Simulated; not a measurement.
Computed with an electronic-structure code, DFT PBE, scalar-relativistic, plane waves, PAW. All cells share a 420 eV cutoff and Γ-centred k meshes spaced at most about 0.3 Å⁻¹ (about 0.25 or finer for metals, 2π included). Spin is collinear in cells that carry moments; the others ran without spin or lost their moments.

All energies are static (0 K, no zero-point motion).

Two relaxed structures of CoGe4Ru3:

A. (parallel moments up to 0.7 μB)

```
CELL_PARAMETERS angstrom
3.41104 1.96936 2.82084
-3.41104 1.96936 2.82084
0.00000 -3.93873 2.82084
ATOMIC_POSITIONS crystal
Ge 0.33949 0.33949 0.33949
Ge 0.16993 0.65892 0.83815
Ge 0.83815 0.16993 0.65892
Ge 0.65892 0.83815 0.16993
Co 0.62662 0.62662 0.62662
Ru 0.86409 0.37389 0.12891
Ru 0.12891 0.86409 0.37389
Ru 0.37389 0.12891 0.86409
```

B. (no moments)

```
CELL_PARAMETERS angstrom
6.01123 -1.93317 0.00000
6.01123 1.93317 0.00000
-1.10895 0.00000 5.18696
ATOMIC_POSITIONS crystal
Co 0.00000 0.00000 0.00000
Ge 0.81837 0.81837 0.16359
Ge 0.18163 0.18163 0.83641
Ge 0.56598 0.56598 0.26331
Ge 0.43402 0.43402 0.73669
Ru 0.00000 0.00000 0.50000
Ru 0.79270 0.79270 0.67546
Ru 0.20730 0.20730 0.32454
```

Problem. Which form is favoured at zero pressure, and by what margin per atom?

Solution. A is lower, by 100 meV/atom. A has space group R3 (No. 146), 14.2 Å³/atom and no gap on its mesh; B has space group C2/m (No. 12), 15.1 Å³/atom and no gap. Counting Ge atoms around Co and Ru (those within 1.25 times the shortest such distance or 1.15 times the sum of covalent radii; a plus sign parts nearer from farther groups; a slash parts the counts of unlike sites), A has Co 4+3, Ru 7 and B has Co 6, Ru 6/6+1. Their magnetic states differ too, which can make part of the margin. The denser one is the lower, and pressure would at first widen the difference. In A, Ge on a site of symmetry 3 has 1 Co at 2.43 Å, 3 Ru at 2.53 Å, 3 Ru at 2.74 Å and 6 Ge at 2.99 Å; Co has 4 Ge at 2.43 Å, 3 Ge at 2.84 Å and 6 Ru at 2.94–2.95 Å; Ru has 4 Ge at 2.46–2.53 Å, 3 Ge at 2.74–2.79 Å, 2 Co at 2.94–2.95 Å and 4 Ru at 2.97–3.01 Å; 1 more site not described. In B, Co has 6 Ge at 2.42–2.51 Å and 4 Ru at 2.65–2.72 Å; Ge on its first site has 1 Co at 2.51 Å, 4 Ru at 2.51–2.59 Å, 1 Ru at 2.80 Å and 2 Ge at 2.87 Å; around Ru on a site of symmetry 2/m lie 6 Ge at 2.51–2.52 Å, 2 Co at 2.65 Å and 2 Ru at 2.84 Å; 2 more sites not described. Both come from invented guesses.

The magnetic state reached may not be the lowest. Cells relaxed within their symmetry can be saddle points. Some structure types and database cells were kept out of the candidates from the start, so a known form may be missing.
